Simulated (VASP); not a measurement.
# K: relaxation of the cell

K, Im-3m (no. 229), 1 atom in the cell. PBE; PAW potentials K_sv_GW (PBE set).

What the run is for: choice of potentials; Relaxation passes: 2.

## Input

INCAR.step1:
```
  GGA = PE
  ISMEAR = 1
  SIGMA = 0.1
  LWAVE = False
  LCHARG = False
  NSW = 60
  PREC = Accurate
  LASPH = True
  LREAL = False
  ALGO = Normal
  EDIFF = 1E-7
  NELM = 120
  GGA_COMPAT = False
  IBRION = 2
  ISIF = 3
  EDIFFG = -0.005
  NELMIN = 4
  ENCUT = 500
```

INCAR.step3, as INCAR.step1 but for:
```
- NSW = 60
- IBRION = 2
- ISIF = 3
- EDIFFG = -0.005
- NELMIN = 4
+ ISIF = 2
```

KPOINTS:
```
k-points
0
Gamma
  9 9 9
```

POSCAR.step1:
```
K
1.0
   -2.6975585167      2.6975585167      2.6975585167
    2.6975585167     -2.6975585167      2.6975585167
    2.6975585167      2.6975585167     -2.6975585167
K
1
Direct
    0.0000000000      0.0000000000      0.0000000000
```

Commands (each step's output is kept before the next begins):
```
cat potpaw_PBE.64/K_sv_GW/POTCAR > POTCAR
cp INCAR.step1 INCAR
cp POSCAR.step1 POSCAR
mpirun -np 1 vasp_std > vasp.out
cp CONTCAR POSCAR
mpirun -np 1 vasp_std > vasp.out
cp CONTCAR POSCAR
cp INCAR.step3 INCAR
mpirun -np 1 vasp_std > vasp.out
```

## Result

- Volume (A^3): 72.847
- Pressure left (GPa): 0.00
- Ionic steps: 7
- SCF steps in all: 81

Ionic steps (each pass sets up its plane waves anew for its first cell):

| Pass | Step | Energy (eV) | Volume (A^3/atom) | Pressure (GPa) | SCF steps |
|---|---|---|---|---|---|
| 1 | 1 | -3.50764 | 78.5186 | -0.24 | 12 |
| 1 | 2 | -3.50948 | 77.1666 | -0.19 | 9 |
| 1 | 3 | -3.51190 | 73.7745 | -0.03 | 11 |
| 1 | 4 | -3.51196 | 73.1036 | 0.00 | 9 |
| 2 | 5 | -3.51117 | 73.1036 | -0.02 | 12 |
| 2 | 6 | -3.51117 | 73.0274 | -0.01 | 8 |
| 2 | 7 | -3.51118 | 72.8465 | -0.00 | 8 |

The volume after each pass is 73.1036, 72.8465 A^3/atom.

VASP 6.6.1 took 54 s on 1 core (Intel Xeon 6975P-C (Granite Rapids)), a shared host.
